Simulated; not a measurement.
input.yaml

```yaml
crystal:
  lattice:
    - [14.0, 0.0, 0.0]
    - [0.0, 14.4, 0.0]
    - [0.0, 0.0, 14.8]
  atoms:
    - { symbol: Rh, position: [0.5, 0.5, 0.5], spin: 5.0 }
  symmetry: { detect: false, time_reversal: true }
hamiltonian:
  xc: pbe
  pseudopotentials:
    kind: paw
    paw:
      Rh: "pseudopotentials/Rh.paw"
basis:
  ecutwfc: 420
  fft_grid_basis: typed
kpoints:
  mp_grid: { grid: [1, 1, 1], shift: [0, 0, 0] }
magnetization:
  spin_polarized: true
scf:
  occupations: { method: fermi_dirac, width: 0.01 }
```

Output

```
Warning: where an SCF of this run starts from atoms to list the orders of its open shells, Rh (site 0, from 0) starts with 2.00 μB on its 4d shell and 1.00 μB on its 5s shell, in the place of the 5.00 μB that the deck gives it: its open shells can hold no more by Hund's first rule. To start from spheres of the given moment, type scf.initial_density.shell_occupations: []
Engine: dft, aarch64-unknown-linux-gnu
Pseudopotentials: kind: paw
Pseudopotential: Rh, paw, valence charge 17, recommended cutoff 420 eV (normal) 
Functional definition: PBE
  parameter kappa = 0.804
  parameter beta = 0.06672455060314922
  exchange = pbe_x(kappa = kappa, mu = beta*pi^2/3)
  correlation = pbe_c(beta = beta)
Crystal: 1 atoms, lattice volume = 2983.680 Å³
Basis set: ecut = 420 eV, 58327 PW (Γ)
Bands: 15, of which v1, the nominal top of the filled ones, is band 9 counted from 1 (8 counted from 0)
Symmetry: 1 space group operations
k-points: 1
Non-local potential: Rh, projectors of the file, l = 0: 3, l = 1: 2, l = 2: 2, l = 3: 1
PAW form: soft (Blöchl's): semilocal exchange-correlation on the pseudo side does not see the compensation charge
PAW one-centre angular grid: Rh, 590 points (default); XC on 64 Gauss nodes
Initial density: superposition of atomic densities (neutral atoms: chi_scale 0, normalization atom)
Starting moments: Σ|m| = 5 μB on 1 of 1 site
Initial wavefunctions: pseudopotential atomic-orbital guess
Functional: x = pbe(κ = 0.804, μ = 0.2195149727645171), c = pbe(β = 0.06672455060314922)
iter 1 solved again at ethr=7.38e-4 eV; its pass at ethr=3.10e-3 eV (dr2=1.26e-1 eV) is discarded
SCF iter   1: F=—  HF=-6396.704702 eV  |F-HF|=—  |Δ(HF+E_count)|=         —  Δρ=1.65e-3 (↑4.40e-4 ↓1.65e-3)  dr2=1.26e-1  dr2_m=2.34e-2  M=2.595 μB ∫|m|=2.599 μB  β_m=0.30  ethr=7.38e-4  ⟨swp⟩=1.0  Hψ=264  notcnv=0
Mixer restart at iter 1: flushing history
spin=Collinear: Resta preconditioning applied to the charge; magnetization (m = ρ↑ − ρ↓) channel mixes plain (no charge-response kernel on spin).
SCF iter   2: F=—  HF=-6396.735140 eV  |F-HF|=—  |Δ(HF+E_count)|=   3.04e-2  Δρ=6.32e-4 (↑6.32e-4 ↓4.67e-4)  dr2=3.03e-3  dr2_m=7.38e-3  M=2.684 μB ∫|m|=2.688 μB  β_m=0.32  ethr=7.38e-4  ⟨swp⟩=2.0  Hψ=45  notcnv=0
SCF iter   3: F=—  HF=-6396.735558 eV  |F-HF|=—  |Δ(HF+E_count)|=   4.18e-4  Δρ=6.66e-4 (↑4.41e-4 ↓6.66e-4)  dr2=6.77e-3  dr2_m=8.02e-3  M=2.597 μB ∫|m|=2.601 μB  β_m=0.13  ethr=1.78e-5  ⟨swp⟩=4.5  Hψ=77  notcnv=0  defer=1
SCF iter   4: F=—  HF=-6396.759305 eV  |F-HF|=—  |Δ(HF+E_count)|=         —  Δρ=4.59e-3 (↑3.64e-4 ↓4.59e-3)  dr2=9.70e-2  dr2_m=1.47e-1  M=2.507 μB ∫|m|=2.522 μB  β_m=0.32  ethr=1.78e-5  ⟨swp⟩=4.0  Hψ=71  notcnv=0  defer=1
Mixer restart at iter 4: flushing history
...
SCF iter  14: F=—  HF=-6397.160748 eV  |F-HF|=—  |Δ(HF+E_count)|=   5.70e-8  Δρ=9.31e-7 (↑2.92e-7 ↓9.31e-7)  dr2=1.10e-8  dr2_m=6.17e-9  M=3.000 μB ∫|m|=3.057 μB  β_m=0.92  ethr=1.51e-9  ⟨swp⟩=3.0  Hψ=44  notcnv=0  defer=1
SCF iter  15: F=-6397.160748 eV  HF=-6397.160748 eV  |F-HF|=8.37e-11  |Δ(HF+E_count)|=   7.16e-9  Δρ=9.29e-8 (↑4.87e-8 ↓9.29e-8)  dr2=5.83e-11  dr2_m=9.94e-11  M=3.000 μB ∫|m|=3.057 μB  ethr=6.46e-11  ⟨swp⟩=1.0  Hψ=84  notcnv=0
SCF 1 converged in 15 iterations: F = -6397.160748 eV  dr2 = 5.83e-11
iteration 15: the least curvature of the free energy that was read at this close is 0.001 (0.090 in the run's own bands): near zero (its residual is 0.002), and the free energy falls along no way that was tried (none was if the reading's last walks met no value under 0.05)
Following a flipped spin beside the converged state, stage 1: an SCF sets out from the point that it leads to. Its free energy F lies at F - F(close) = +3.176e-1 eV
Initial density: handed on by an earlier stage of this run
Starting moments: Σ|m| = 5 μB on 1 of 1 site; this step starts from the density that it was given
Initial wavefunctions: those handed on with the density
SCF iter   1: F=—  HF=-6397.220144 eV  |F-HF|=—  |Δ(HF+E_count)|=         —  Δρ=1.98e-3 (↑1.86e-3 ↓1.98e-3)  dr2=4.35e-1  dr2_m=5.62e-3  M=1.000 μB ∫|m|=2.053 μB  ethr=5.88e-6  ⟨swp⟩=6.0  Hψ=371  notcnv=0
spin=Collinear: Resta preconditioning applied to the charge; magnetization (m = ρ↑ − ρ↓) channel mixes plain (no charge-response kernel on spin).
SCF iter   2: F=—  HF=-6397.153859 eV  |F-HF|=—  |Δ(HF+E_count)|=   6.63e-2  Δρ=2.11e-3 (↑2.11e-3 ↓1.67e-3)  dr2=4.55e-1  dr2_m=3.80e-3  M=1.000 μB ∫|m|=1.738 μB  ethr=5.88e-6  ⟨swp⟩=11.5  Hψ=342  notcnv=0
SCF iter   3: F=—  HF=-6397.067619 eV  |F-HF|=—  |Δ(HF+E_count)|=   8.62e-2  Δρ=9.99e-5 (↑7.56e-5 ↓9.99e-5)  dr2=4.92e-5  dr2_m=1.59e-4  M=1.000 μB ∫|m|=1.911 μB  ethr=5.88e-6  ⟨swp⟩=10.0  Hψ=233  notcnv=0
SCF iter   4: F=—  HF=-6397.067746 eV  |F-HF|=—  |Δ(HF+E_count)|=   1.28e-4  Δρ=5.40e-6 (↑5.40e-6 ↓2.67e-6)  dr2=2.86e-7  dr2_m=3.21e-7  M=1.000 μB ∫|m|=1.909 μB  ethr=2.90e-7  ⟨swp⟩=7.5  Hψ=165  notcnv=0
SCF iter   5: F=—  HF=-6397.067747 eV  |F-HF|=—  |Δ(HF+E_count)|=   4.83e-7  Δρ=5.22e-7 (↑3.28e-7 ↓5.22e-7)  dr2=8.75e-9  dr2_m=2.92e-9  M=1.000 μB ∫|m|=1.909 μB  ethr=5.88e-10  ⟨swp⟩=3.5  Hψ=105  notcnv=0
SCF iter   6: F=-6397.067747 eV  HF=-6397.067747 eV  |F-HF|=7.47e-10  |Δ(HF+E_count)|=   1.16e-9  Δρ=1.34e-7 (↑1.34e-7 ↓4.86e-8)  dr2=9.18e-10  dr2_m=1.14e-10  M=1.000 μB ∫|m|=1.909 μB  ethr=5.15e-11  ⟨swp⟩=1.0  Hψ=78  notcnv=0
SCF iter   7: F=-6397.067747 eV  HF=-6397.067747 eV  |F-HF|=7.40e-10  |Δ(HF+E_count)|=  9.09e-13  Δρ=1.34e-7 (↑1.34e-7 ↓4.79e-8)  dr2=9.13e-10  dr2_m=1.15e-10  M=1.000 μB ∫|m|=1.909 μB  ethr=5.40e-12  ⟨swp⟩=1.0  Hψ=85  notcnv=0
SCF 2 converged in 7 iterations: F = -6397.067747 eV  dr2 = 9.13e-10
SCF converged after 15 iterations
Magnetization: 3.0000 μB (10.0000 up, 7.0000 down)
Absolute magnetization: 3.0441 μB (∫|ρ↑−ρ↓|, with the PAW one-centre terms)
Spin contamination: 0.0007 ħ² per cell (⟨S²⟩ above its minimum at these occupations)
Per-site moments (μB) at R_I (Å): [(2.999942122677069, 5.775)]
Free energy (F): -6397.160748 eV
Harris-Foulkes:  -6397.160748 eV  (|F-HF|=8.37e-11)
Internal energy: -6397.160748 eV  (E = F + TS)
E sigma→0 (E₀):  -6397.160748 eV
Entropy (-TS):   -0.000000 eV (-0.000 meV/atom)
Fermi energy:    -4.452544 eV
--- Per-component energies (eV) ---
  E_band       = -516.298123
  E_kinetic    = 569.923820
  E_local      = -5326.058502  (includes V_loc(G=0)·N_el)
  E_nonlocal   = 364.421152
  E_hartree    = 2211.472294
  E_xc         = -215.989575
  E_vxc        = -270.122282  (∫ρ·V_xc dr)
  E_paw        = -3591.167620  (= ΣΔE_a)
  E_vpaw       = -277.408049  (= ΣTr[D̂ρ^β])
  E_aug_tail   = 0.000898  (compensation charges beyond the density's cutoff)
  E_ewald      = -409.763215
  E_smearing   = -0.000000  (= −TS)
  E_closure    = -0.000000  (closes the sum)
  Σ components = -6397.160748   (vs F -6397.160748, Δ=0.00e0)
--- Band table (eV) ---
  k-point 0 ↑: bands = ["-82.8046", "-50.7758", "-50.7758", "-50.7758", "-6.8721", "-6.8721", "-6.0588", "-6.0588", "-6.0588", "-4.6110", "-0.9709", "-0.9695", "-0.9677", "-0.0890", "0.5816"]
  k-point 0 ↓: bands = ["-81.4179", "-49.2939", "-49.2939", "-49.2939", "-5.1117", "-5.1117", "-5.1117", "-4.2871", "-4.2871", "-3.4120", "-0.1269", "-0.1230", "-0.1181", "0.1207", "0.7488"]
```

The run behind this took 71 s of wall time on 2 threads (processor not recorded). The program was a development build.
